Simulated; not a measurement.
# Equation of state of manganese, bcc

Method: DFT, RPBE, plane waves (420 eV) with PAW, scalar-relativistic. The PAW files were generated under PBE, with cores re-solved for the functional.

The cell is scaled uniformly from the relaxed one, with fractional coordinates and shape fixed. Energies are extrapolated to zero smearing, pressures are those at the given smearing. Magnetic state: antiferromagnetic.

```
V (Å³/atom)  E − E₀ (meV/atom)  P (GPa)  sphere moment (μB)
     12.212               37.4     7.12                2.45
     12.767               15.4     4.78                2.74
     13.322                2.9     2.15                2.96
     13.877               -0.3    -0.45                3.13
     14.432                5.2    -2.63                3.28
     14.988               17.0    -4.36                3.42
     15.543               34.2    -5.98                3.54
```

Question: Fit a third-order Birch-Murnaghan equation.

Answer: V₀ = 13.79 Å³/atom, B₀ = 58 GPa, B₀′ = 2.6.

Time and hardware: 7 timed runs behind this (RPBE equation of state; inputs of 2 atoms) needed 1.5 to 2.8 s of wall time each (median 2 s), on 2 threads of Arm Neoverse V2. The hosts were shared with other jobs. The program was a development build.
